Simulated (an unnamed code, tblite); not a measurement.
## A script for LuSb (GFN1-xTB)

These are simulated results from tblite 0.8.0, not measurements. The cell was built from a prototype and was relaxed with r2SCAN in plane waves (unnamed code). Not every such cell is a known phase. All runs are without spin polarisation.

Space group F-43m (No. 216), cubic; a = 6.804 Å in the conventional setting, 39.37 Å³ an atom. Around Lu lie 4 Sb at 2.95 Å; around Sb lie 4 Lu at 2.95 Å.

tblite solves periodic systems at the zone centre alone, so the script builds a cluster of 2×2×2 conventional cells (64 atoms), which folds in a coarse mesh of k points.

run.py reads:

```python
import json
from ase import Atoms
from ase.build import make_supercell
from ase.units import Bohr, GPa, Hartree
from tblite.interface import Calculator

atoms = Atoms(['Lu', 'Sb'],
              cell=[[0.0, 3.40203891, 3.40203891], [3.40203891, 0.0, 3.40203891], [3.40203891, 3.40203891, 0.0]],
              scaled_positions=[[0.0, 0.0, 0.0], [0.25, 0.25, 0.25]],
              pbc=True)
cluster = make_supercell(atoms, [[-2, 2, 2], [-2, -2, 2], [2, -2, 2]])
calc = Calculator('GFN1-xTB', cluster.numbers, cluster.positions / Bohr, lattice=cluster.cell[:] / Bohr, periodic=cluster.pbc)
calc.set('temperature', 0.02 / Hartree)
calc.set('max-iter', 150)
res = calc.singlepoint()
levels = res.get('orbital-energies') * Hartree
nv = round(res.get('orbital-occupations').sum() / 2)
cells = len(cluster) // len(atoms)
out = {'energy_per_cell': res.get('energy') * Hartree / cells, 'homo': levels[nv - 1], 'lumo': levels[nv],
       'stress': (-res.get('virial') * Hartree / cluster.get_volume() / GPa).tolist(), 'charges': res.get('charges')[:len(atoms)].tolist(), 'electrons': 2 * nv / cells}
json.dump(out, open('results.json', 'w'))
for key, value in out.items():
    print(key, value)
```

Command: `python run.py`.

What it printed:

```
------------------------------------------------------------
  cycle        total energy    energy error   density error
------------------------------------------------------------
      1     -101.4727355802  -1.0131185E+02   1.0420552E+00
      2     -75.15846461749   2.6314271E+01   1.6521273E+00
      3     -101.2246305935  -2.6066166E+01   7.8186157E-01
      4     -107.4369958606  -6.2123653E+00   4.8840418E-01
      5     -107.5420230295  -1.0502717E-01   4.8043489E-01
      6     -109.6843204898  -2.1422975E+00   3.0374875E-01
      7     -111.1094992902  -1.4251788E+00   6.6792322E-02
      8     -111.0845372184   2.4962072E-02   8.0520479E-02
      9     -111.0378247743   4.6712444E-02   8.3219731E-02
     10     -111.1474457749  -1.0962100E-01   2.4212725E-02
     11     -111.1558323372  -8.3865623E-03   5.5584186E-03
     12     -111.1558817160  -4.9378742E-05   5.8285341E-03
     13     -111.1564200688  -5.3835281E-04   2.5604855E-03
     14     -111.1565372038  -1.1713503E-04   4.1547942E-04
     15     -111.1565384199  -1.2160733E-06   3.5771159E-04
     16     -111.1565410197  -2.5998512E-06   3.3767329E-05
     17     -111.1565407696   2.5006452E-07   1.2176497E-04
     18     -111.1565410175  -2.4784559E-07   3.1856065E-05
     19     -111.1565410342  -1.6690734E-08   9.5947832E-06
------------------------------------------------------------

energy_per_cell -94.52261085045649
homo -7.088336396863589
lumo -6.657971269851184
stress [[-10.374599334633068, -1.1550871838868525e-06, 1.1550867882739316e-06], [-1.1550871843092901e-06, -10.374599334634052, 1.1550871063225163e-06], [1.1550867882745387e-06, 1.1550871065538098e-06, -10.374599334633874]]
charges [0.3124490753545148, -0.3124296112698757]
electrons 8.0
```

The cycle table is in hartree for the whole cluster, and the lines after it are in eV (the energy for one cell). The printed stress is in GPa and positive in compression, and the pressure is its mean diagonal.

GFN1-xTB gives a gap of 0.43 eV. On the same cell, plane-wave PBE (unnamed code, 6×6×6 k points and the special points) gives a gap of 1.55 eV and r2SCAN a gap of 1.85 eV; on shared hosts these took about 5.5 and 12 core-seconds on the 2-atom cell. Spin-orbit coupling, left out in all these runs, can cut or reorder the gap by tenths of an eV, up to about 1 eV with Pb or Bi. xTB was fitted to molecules, so gaps, charges and pressures of solids can be far off, and the gap also depends on the size of the cluster.

The same script was run on cells scaled at fixed shape and fractional coordinates:

```json
{"volume (Å³/atom)": "34.65", "energy (meV/atom)": "-280.6", "pressure (GPa, positive in compression)": "-8.19", "gap (eV)": "0.56"}
{"volume (Å³/atom)": "37.01", "energy (meV/atom)": "-148.1", "pressure (GPa, positive in compression)": "-9.62", "gap (eV)": "0.49"}
{"volume (Å³/atom)": "39.37", "energy (meV/atom)": "0.0", "pressure (GPa, positive in compression)": "-10.37", "gap (eV)": "0.43"}
{"volume (Å³/atom)": "41.74", "energy (meV/atom)": "156.2", "pressure (GPa, positive in compression)": "-10.76", "gap (eV)": "0.38"}
{"volume (Å³/atom)": "44.10", "energy (meV/atom)": "316.6", "pressure (GPa, positive in compression)": "-10.98", "gap (eV)": "0.34"}
```

The minimum lies beyond the smallest of these volumes.

xTB was fitted mostly to molecules, and a small cluster samples few k points, so gaps, pressures and kinks along a curve can be far from a solid's.

No spin-orbit coupling is included; it can move band edges with weight on the heavy atoms by tenths of an eV.
